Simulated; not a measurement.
Is this CrSi4Mo structure stable?

The cell was found from a structure generator's guess, not taken from experiment.

The calculation used DFT PBE, scalar-relativistic, plane waves, PAW. Settings of the last relaxation (6-atom cell): 420 eV, 12×12×6 k points, Gaussian smearing of 0.10 eV, no spin polarisation.

```cif
data_structure
_symmetry_space_group_name_H-M 'P 1'
_symmetry_Int_Tables_number 1
_cell_length_a 3.1558
_cell_length_b 3.1558
_cell_length_c 7.7049
_cell_angle_alpha 90.000
_cell_angle_beta 90.000
_cell_angle_gamma 90.000
_cell_volume 76.73
loop_
_atom_site_label
_atom_site_type_symbol
_atom_site_fract_x
_atom_site_fract_y
_atom_site_fract_z
_atom_site_occupancy
Cr1 Cr 0.50000 0.50000 0.50000 1
Si1 Si 0.00000 0.00000 0.65779 1
Si2 Si 0.50000 0.50000 0.17210 1
Si3 Si 0.00000 0.00000 0.34221 1
Si4 Si 0.50000 0.50000 0.82790 1
Mo1 Mo 0.00000 0.00000 0.00000 1
```

Energies over the elements count from the elements' standard structures at the same level, with no fitted energy shifts.

Problem. These tests were run: energy against the elements; phonons on a 2×2×1 q mesh. What do they show?

Solution.

```tsv
test	result
energy against the elements	−0.42 eV/atom
phonons on a 2×2×1 q mesh	no imaginary mode on the mesh
```

It fails none of these tests. Other phases of the system weren't compared here, so this isn't yet thermodynamic stability.

Trial moments died out on the coarse mesh, so the last step has no spin; another magnetic start might hold. The run for the phonons used a 12×12×6 k mesh and Fermi–Dirac smearing of 0.15 eV.

Wall time of the runs, where recorded: PBE single point (6 atoms), 18 s; PBE cell relaxation (2 runs, 6 atoms), 58 to 60 s each; PBE phonon run, 17 min. They ran on one thread of Intel Xeon at 2.7 GHz. Launch command: `dft run input.yaml --threads 1 --pin off --max-ram 2560MiB --backend cpu --events-out ev --progress --plain --runs-dir out`. The times give a sense of scale, and aren't a controlled comparison. The hosts were shared, so the times are rough. The program was a development build.
